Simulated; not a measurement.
Level of theory: DFT PBE, scalar-relativistic, plane waves, PAW. Settings: cutoff 420 eV, Γ-centred meshes spaced at most about 0.3 Å⁻¹, and about 0.25 Å⁻¹ or finer for metals (2π included), Gaussian smearing. No spin polarisation.

Each guess is relaxed in cell and atoms at zero pressure, on a coarse mesh first where it starts far from rest and then on a converged one. The steps can't lower the symmetry of the start, but it can rise. Energies are static (0 K, no zero-point motion).

Two unrelaxed guesses for Ca₄Au:

A.

Space group Im-3m (No. 229). a = 6.170 Å, b = 6.170 Å, c = 6.170 Å, α = 90.00°, β = 90.00°, γ = 90.00°
```json
{"atom": "Ca", "site": "8c", "symmetry": ".-3m", "x": "0.2500", "y": "0.2500", "z": "0.7500"}
{"atom": "Au", "site": "2a", "symmetry": "m-3m", "x": "0.0000", "y": "0.0000", "z": "0.0000"}
```

B.

Space group Pm-3m (No. 221). a = 4.849 Å, b = 4.849 Å, c = 4.849 Å, α = 90.00°, β = 90.00°, γ = 90.00°
```tsv
atom	site	symmetry	x	y	z
Ca	3d	4/mm.m	0.5000	0.0000	0.0000
Ca	1b	m-3m	0.5000	0.5000	0.5000
Au	1a	m-3m	0.0000	0.0000	0.0000
```

**Question.** Which guess leads to the lower structure, and by how much?

**Answer.** B ends lower, by 132 meV/atom. A: Im-3m at 23.5 Å³/atom → Im-3m at 37.0 Å³/atom; B: Pm-3m at 22.8 Å³/atom → Pm-3m at 39.1 Å³/atom. Counting all near atoms (those within 1.25 times the shortest distance at each site; a plus sign parts nearer from farther groups; a slash parts the counts of unlike sites), the end of A has Ca 2+6, Au 8 and the end of B has Ca 2/12+8, Au 6. End of A. Conventional cell: a = 7.176 Å. Ca is surrounded by 2 Au at 3.11 Å and 6 Ca at 3.59 Å; Au is surrounded by 8 Ca at 3.11 Å. End of B. Conventional cell: a = 5.804 Å. Ca on a site of symmetry 4/mmm has 2 Au at 2.90 Å and 12 Ca at 4.10 Å; around Ca on a site of symmetry m-3m lie 12 Ca at 4.10 Å; Au has 6 Ca at 2.90 Å.

Ends held by symmetry can be saddle points. These runs have no spin–orbit coupling, which can matter for Au.
